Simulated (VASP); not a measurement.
# YN in VASP: one cell, several levels of theory

YN in the rocksalt structure, under -4.0 % equal strain in all directions is computed at one geometry. Runs: PBE, r2SCAN. The results are then set beside those of the unnamed code for the same cell.

Code: VASP 6.6.1. PAW datasets, plane waves. (Simulation; spin polarisation is off.)

**1. Starting point**

The cell comes from an earlier relaxation with r2SCAN in another program.

It is cubic, Fm-3m (No. 225); a = 4.700 Å in the conventional setting, 12.98 Å³ an atom. Y has 6 N at 2.35 Å; N has 6 Y at 2.35 Å.

The structure in full:

```cif
data_structure
_symmetry_space_group_name_H-M 'P 1'
_symmetry_Int_Tables_number 1
_cell_length_a 3.3236
_cell_length_b 3.3236
_cell_length_c 3.3236
_cell_angle_alpha 60.000
_cell_angle_beta 60.000
_cell_angle_gamma 60.000
_cell_volume 25.96
loop_
_atom_site_label
_atom_site_type_symbol
_atom_site_fract_x
_atom_site_fract_y
_atom_site_fract_z
_atom_site_occupancy
Y1 Y 0.00000 0.00000 0.00000 1
N1 N 0.50000 0.50000 0.50000 1
```

**2. Single point with PBE**

Input file INCAR:

```
ENCUT = 520.000000
SIGMA = 0.020000
EDIFF = 1.00e-07
GGA = PE
PREC = Accurate
IBRION = -1
ISIF = 2
ISMEAR = -1
NBANDS = 15
NELM = 120
NSW = 0
LASPH = .TRUE.
LCHARG = .TRUE.
LELF = .TRUE.
LWAVE = .FALSE.
LREAL = .FALSE.
```

Input file KPOINTS:

```
KPOINTS created by Atomic Simulation Environment
0
Gamma
10 10 10
0 0 0
```

Input file KPOINTS_OPT:

```
special points
7
Reciprocal
0.0000000000 0.0000000000 0.0000000000 1
0.5000000000 0.0000000000 0.5000000000 1
0.6250000000 0.2500000000 0.6250000000 1
0.3750000000 0.3750000000 0.7500000000 1
0.5000000000 0.5000000000 0.5000000000 1
0.5000000000 0.2500000000 0.7500000000 1
0.0000000000 0.5000000000 0.5000000000 1
```

Input file POSCAR:

```
Y  N
 1.0000000000000000
     0.0000000000000000    2.3501262170000001    2.3501262170000001
     2.3501262170000001    0.0000000000000000    2.3501262170000001
     2.3501262170000001    2.3501262170000001    0.0000000000000000
 Y   N
   1   1
Cartesian
  0.0000000000000000  0.0000000000000000  0.0000000000000000
  2.3501262170000001  2.3501262170000001  2.3501262170000001
```

Potentials: the recommended PBE PAW datasets, 16 valence electrons in the neutral cell.

On the command line:

```bash
$ mpirun -np 1 vasp_std
```

Standard output, without the iteration lines:

```text
POSCAR found type information on POSCAR Y N
 POSCAR found :  2 types and       2 ions
 LDA part: xc-table for (Slater+PW92), standard interpolation
 POSCAR, INCAR and KPOINTS ok, starting setup
 FFT: planning ... GRIDC
 FFT: planning ... GRID_SOFT
 FFT: planning ... GRID
 WAVECAR not read
 entering main loop
 Start KPOINTS_OPT (optional k-point list driver)
k-point batch [1-7\7]
```

OSZICAR:

```text
N       E                     dE             d eps       ncg     rms          rms(c)
DAV:   1     0.548139994451E+02    0.54814E+02   -0.84005E+03  1410   0.109E+03
DAV:   2    -0.188315574799E+02   -0.73646E+02   -0.67434E+02  1915   0.240E+02
DAV:   3    -0.215942196840E+02   -0.27627E+01   -0.27497E+01  1733   0.395E+01
DAV:   4    -0.216389135837E+02   -0.44694E-01   -0.44645E-01  1699   0.494E+00
DAV:   5    -0.216397846096E+02   -0.87103E-03   -0.87102E-03  1698   0.529E-01    0.396E+01
DAV:   6    -0.181392659841E+02    0.35005E+01   -0.82683E+00  1578   0.259E+01    0.397E+01
DAV:   7    -0.179773934780E+02    0.16187E+00   -0.52006E-01  1775   0.650E+00    0.279E+01
DAV:   8    -0.179766876116E+02    0.70587E-03   -0.17056E-01  2257   0.366E+00    0.934E+00
DAV:   9    -0.179649858998E+02    0.11702E-01   -0.19476E-02  2072   0.142E+00    0.180E+00
DAV:  10    -0.179655037502E+02   -0.51785E-03   -0.23389E-03  1508   0.427E-01    0.338E-01
DAV:  11    -0.179655066378E+02   -0.28876E-05   -0.11984E-04  1817   0.945E-02    0.223E-01
DAV:  12    -0.179655017106E+02    0.49272E-05   -0.13711E-05  1837   0.277E-02    0.639E-02
DAV:  13    -0.179655027126E+02   -0.10020E-05   -0.58393E-07  1488   0.794E-03    0.177E-03
DAV:  14    -0.179655027509E+02   -0.38269E-07   -0.32223E-08  1237   0.156E-03
   1 F= -.17965503E+02 E0= -.17965434E+02  d E =-.136752E-03
       N       E                     dE             ncg
DAV:   1     0.373834194644E+03   -0.46004E+04      210
DAV:   2    -0.820114480961E+02   -0.45585E+03      266
DAV:   3    -0.100368935679E+03   -0.18357E+02      311
DAV:   4    -0.100570850064E+03   -0.20191E+00      210
DAV:   5    -0.100572176658E+03   -0.13266E-02      288
DAV:   6    -0.100572186125E+03   -0.94672E-05      231
DAV:   7    -0.100572186223E+03   -0.97091E-07      256
```

The lines after F= are the extra pass for the points of KPOINTS_OPT, at fixed density; their E is not a total energy.

Parts of OUTCAR:

```text
k-points           NKPTS =     47   k-points in BZ     NKDIM =     47   number of bands    NBANDS=     15

   NELECT =      16.0000    total number of electrons

   dimension x,y,z NGX =    28 NGY =   28 NGZ =   28
   dimension x,y,z NGXF=    56 NGYF=   56 NGZF=   56

  energy-cutoff  :      520.00
  volume of cell :       25.96
      direct lattice vectors                 reciprocal lattice vectors
     0.000000000  2.350126217  2.350126217    -0.212754531  0.212754531  0.212754531
     2.350126217  0.000000000  2.350126217     0.212754531 -0.212754531  0.212754531
     2.350126217  2.350126217  0.000000000     0.212754531  0.212754531 -0.212754531

 k-points in reciprocal lattice and weights: KPOINTS created by Atomic Simulation Env
   0.00000000  0.00000000  0.00000000       0.001
   0.10000000  0.00000000  0.00000000       0.008
   0.20000000  0.00000000  0.00000000       0.008
   0.30000000  0.00000000  0.00000000       0.008
   0.40000000  0.00000000  0.00000000       0.008
   0.50000000  0.00000000  0.00000000       0.004
   0.10000000  0.10000000  0.00000000       0.006
   0.20000000  0.10000000  0.00000000       0.024
[... 39 more k-points ...]

 E-fermi :   4.8666

 k-point     1 :       0.0000    0.0000    0.0000
  band No.  band energies     occupation
      1     -35.4555      2.00000
      2     -14.9691      2.00000
      3     -14.9691      2.00000
      4     -14.9691      2.00000
      5      -8.3202      2.00000
      6       4.8881      0.50891
      7       4.8881      0.50891
      8       4.8881      0.50890
      9       8.2021      0.00000
     10       8.2021      0.00000
     11       8.2021      0.00000
     12      10.1976      0.00000
     13      10.4925      0.00000
     14      10.4925      0.00000
     15      16.0970      0.00000

 k-point     2 :       0.1000    0.0000    0.0000
  band No.  band energies     occupation
      1     -35.4366      2.00000
      2     -15.1703      2.00000
      3     -14.9802      2.00000
      4     -14.9802      2.00000
      5      -8.0724      2.00000
      6       4.2421      2.00000
      7       4.4897      2.00000
      8       4.4897      2.00000
      9       8.2992      0.00000
     10       8.4827      0.00000
     11       8.4827      0.00000
     12      10.7632      0.00000
     13      11.0879      0.00000
     14      11.0879      0.00000
     15      16.8484      0.00000

 k-point     3 :       0.2000    0.0000    0.0000
  band No.  band energies     occupation
      1     -35.3867      2.00000
      2     -15.6460      2.00000
      3     -15.0090      2.00000
      4     -15.0090      2.00000
      5      -7.4658      2.00000
      6       2.9547      2.00000
      7       3.6938      2.00000
      8       3.6938      2.00000
      9       8.5790      0.00000
     10       9.2302      0.00000
     11       9.2302      0.00000
     12      11.9906      0.00000
     13      12.5016      0.00000
     14      12.5016      0.00000
     15      18.6691      0.00000

 k-point     4 :       0.3000    0.0000    0.0000
  band No.  band energies     occupation
      1     -35.3241      2.00000
      2     -16.1613      2.00000
      3     -15.0442      2.00000
      4     -15.0442      2.00000
      5      -6.7618      2.00000
      6       1.7006      2.00000
      7       2.9570      2.00000
      8       2.9570      2.00000
      9       9.2279      0.00000
     10      10.3097      0.00000
     11      10.3097      0.00000
     12      13.0488      0.00000
     13      14.1797      0.00000
     14      14.1797      0.00000
     15      20.1686      0.00000

 k-point     5 :       0.4000    0.0000    0.0000
  band No.  band energies     occupation
      1     -35.2727      2.00000
      2     -16.5370      2.00000
      3     -15.0722      2.00000
      4     -15.0722      2.00000
      5      -6.1982      2.00000
      6       0.7977      2.00000
      7       2.4688      2.00000
      8       2.4688      2.00000
      9      10.2912      0.00000
     10      11.4428      0.00000
     11      11.4428      0.00000
     12      13.0792      0.00000
     13      15.6915      0.00000
     14      15.6915      0.00000
     15      20.4389      0.00000

 k-point     6 :       0.5000    0.0000    0.0000
  band No.  band energies     occupation
      1     -35.2529      2.00000
      2     -16.6728      2.00000
      3     -15.0828      2.00000
      4     -15.0828      2.00000
      5      -5.9778      2.00000
      6       0.4628      2.00000
      7       2.2999      2.00000
      8       2.2999      2.00000
      9      11.2193      0.00000
     10      11.9924      0.00000
     11      11.9924      0.00000
     12      12.4103      0.00000
     13      16.4513      0.00000
     14      16.4513      0.00000
     15      19.5827      0.00000

 k-point     7 :       0.1000    0.1000    0.0000
  band No.  band energies     occupation
      1     -35.4303      2.00000
      2     -15.1672      2.00000
      3     -15.0162      2.00000
      4     -15.0162      2.00000
      5      -8.0110      2.00000
      6       3.7002      2.00000
      7       4.6826      1.99980
      8       4.6826      1.99980
      9       7.6813      0.00000
     10       8.9030      0.00000
     11       8.9030      0.00000
     12      10.4766      0.00000
     13      10.6476      0.00000
     14      12.0958      0.00000
     15      17.0763      0.00000

 k-point     8 :       0.2000    0.1000    0.0000
  band No.  band energies     occupation
      1     -35.3908      2.00000
      2     -15.5150      2.00000
      3     -15.0651      2.00000
      4     -15.0362      2.00000
      5      -7.5844      2.00000
      6       2.7904      2.00000
      7       4.0947      2.00000
      8       4.2401      2.00000
      9       7.5833      0.00000
     10       9.5798      0.00000
     11       9.6847      0.00000
     12      11.2003      0.00000
     13      11.3778      0.00000
     14      13.5480      0.00000
     15      18.5211      0.00000

 k-point     9 :       0.3000    0.1000    0.0000
  band No.  band energies     occupation
      1     -35.3325      2.00000
      2     -15.9906      2.00000
      3     -15.1079      2.00000
      4     -15.0706      2.00000
      5      -7.0016      2.00000
      6       1.9212      2.00000
      7       3.2147      2.00000
      8       3.5273      2.00000
      9       8.0642      0.00000
     10      10.4573      0.00000
     11      10.7131      0.00000
     12      12.4194      0.00000
     13      12.8460      0.00000
     14      14.9220      0.00000
     15      20.1793      0.00000

 k-point    10 :       0.4000    0.1000    0.0000
  band No.  band energies     occupation
      1     -35.2774      2.00000
      2     -16.3899      2.00000
      3     -15.1285      2.00000
      4     -15.1240      2.00000
      5      -6.4784      2.00000
      6       1.1908      2.00000
      7       2.6263      2.00000
      8       2.8892      2.00000
      9       9.0076      0.00000
     10      11.4255      0.00000
     11      11.7438      0.00000
     12      13.2140      0.00000
     13      14.5227      0.00000
     14      15.9134      0.00000
     15      20.2062      0.00000

 k-point    11 :       0.5000    0.1000    0.0000
  band No.  band energies     occupation
      1     -35.2470      2.00000
      2     -16.5938      2.00000
      3     -15.1752      2.00000
      4     -15.1194      2.00000
      5      -6.1824      2.00000
      6       0.7649      2.00000
      7       2.4533      2.00000
      8       2.4879      2.00000
      9      10.2967      0.00000
     10      11.4732      0.00000
     11      12.1175      0.00000
     12      13.5191      0.00000
     13      16.0061      0.00000
     14      16.4127      0.00000
     15      19.5928      0.00000

 k-point    12 :      -0.4000    0.1000    0.0000
  band No.  band energies     occupation
      1     -35.2535      2.00000
      2     -16.5515      2.00000
      3     -15.2033      2.00000
      4     -15.0843      2.00000
      5      -6.2188      2.00000
      6       0.8100      2.00000
      7       2.3889      2.00000
      8       2.6482      2.00000
      9      10.3690      0.00000
     10      11.4415      0.00000
     11      11.4999      0.00000
     12      13.5985      0.00000
     13      15.6702      0.00000
     14      16.3922      0.00000
     15      19.6288      0.00000

[... the tables of k-points 13 to 47 left out ...]

  Total        4.2868103      4.2868103      4.2868103      0.0000000      0.0000000      0.0000000
  in kB      264.5704247    264.5704247    264.5704247      0.0000000      0.0000000      0.0000000
  external PRESSURE =     264.5704247 kB  Pullay stress =       0.0000000 kB

 POSITION                                       TOTAL-FORCE (eV/Angst)
 -----------------------------------------------------------------------------------
      0.00000      0.00000      0.00000         0.000000     -0.000000      0.000000
      2.35013      2.35013      2.35013         0.000000      0.000000     -0.000000
 -----------------------------------------------------------------------------------
    total drift:                                0.000000      0.000000      0.000000

  FREE ENERGIE OF THE ION-ELECTRON SYSTEM (eV)
  ---------------------------------------------------
  free  energy   TOTEN  =       -17.9655027509 eV

  energy  without entropy=      -17.9653659987  energy(sigma->0) =      -17.96543437
```

Hardware: 1 MPI rank of Intel Xeon Platinum 8488C, shared host.

The levels at the points of KPOINTS_OPT are read from vasprun.xml.

Levels at the named points, in eV from the top of band v (v: the last filled band by count, c: the next):

```
point    v−1      v      c   c+1
    Γ   0.00   0.00   3.31  3.31
    X  -0.27  -0.27  -0.04  7.63
    U  -1.41  -1.39   2.55  6.91
    K  -1.41  -1.39   2.55  6.91
    L  -2.59  -2.59   6.33  7.10
    W  -1.42  -1.42   4.30  4.30
```

With PBE the last filled band overlaps the next by 0.04 eV, so there is no gap. The pressure is 26.46 GPa; the forces vanish within 0.01 eV/Å.

The maps below are laid out on this run's own conventional cell (a, b, c = 4.700, 4.700, 4.700 Å).

Density in a lattice plane of the grid's cell (edges 4.70 and 4.70 Å, at 0.000 of the third edge), which holds Y and N.

Ten even steps from ' ' (0.13 e/Å³) to '@' (5.07 e/Å³):
```
%%%%**==::..    ..::==******==::..    ..::==**%%
**++==::..        ..::======::..        ..::==++
----::..            ....::....            ..::--
....                                          ..
                                                
                      ......                    
::....            ..::------::..            ....
====::..        ..::==++**++==::..        ..::==
****==::..    ..::==**%%%%%%**==::..    ..::==**
####++--..    ..::++##@@@@@@##++::..    ..--++##
****==::..    ..::==**%%%%%%**==::..    ..::==**
====::..        ..::==++**++==::..        ..::==
::....            ..::------::..            ....
                      ......                    
                                                
....                                          ..
----::..            ....::....            ..::--
**++==::..        ..::======::..        ..::==++
%%%%**==::..    ..::==******==::..    ..::==**%%
@@@@##++::..    ..--++######++--..    ..::++##@@
```
Columns run along the first of these edges and rows up along the second, over one cell in 24 and 20 even steps from the bottom left corner. Atoms in the plane (fractional): Y at (0.00, 0.00), Y at (0.50, 0.50), N at (0.00, 0.50), N at (0.50, 0.00).

ELF in the same plane.

Ten even steps from ' ' (0.07) to '@' (0.82):
```
%%%%%%%%**--..==%%@@%%++--++%%@@%%==..--**%%%%%%
%%%%%%##++::..==%%@@@@@@%%@@@@@@%%==..::++##%%%%
######++::    --##%%@@@@@@@@@@%%##--    ::++**##
====--..      ..--++++++++++++++--..      ..--==
........          ..............          ......
++++++++--..      ..--======--..      ..--++++++
@@@@@@%%##--    ::++########**++::    --##%%@@@@
%%@@@@@@%%==..::++##%%%%%%%%%%##++::..==%%@@@@@@
--++%%@@%%==..--**%%%%%%%%%%%%%%**--..==%%@@%%++
  ::##@@%%==..--**%%%%%%##%%%%%%**--..==%%@@##::
--++%%@@%%==..--**%%%%%%%%%%%%%%**--..==%%@@%%++
%%@@@@@@%%==..::++##%%%%%%%%%%##++::..==%%@@@@@@
@@@@@@%%##--    ::++**########++::    --##%%@@@@
++++++++--..      ..--======--..      ..--++++++
........          ..............          ......
====--..      ..--++++++++++++++--..      ..--==
####**++::    --##%%@@@@@@@@@@%%##--    ::++####
%%%%%%##++::..==%%@@@@@@%%@@@@@@%%==..::++##%%%%
%%%%%%%%**--..==%%@@%%++--++%%@@%%==..--**%%%%%%
##%%%%%%**--..==%%@@##::  ::##@@%%==..--**%%%%%%
```
Columns run along the first of these edges and rows up along the second, over one cell in 24 and 20 even steps from the bottom left corner. Atoms in the plane (fractional): Y at (0.00, 0.00), Y at (0.50, 0.50), N at (0.00, 0.50), N at (0.50, 0.00).

Both are smooth fields of the valence electrons: close to the nuclei they are not physical.

The highest ELF values outside the cores: 0.83 in the shell around N, 0.7 Å from N.

(Continued in part 2 of 2.)

Wall-clock times with 2 atoms in the input: PBE single point, 36 s; r2SCAN single point, 1.9 min. They ran on one MPI rank of Intel Xeon Platinum 8488C. Each time covers all that its run computed. The machines were shared with other jobs, which can slow a run.
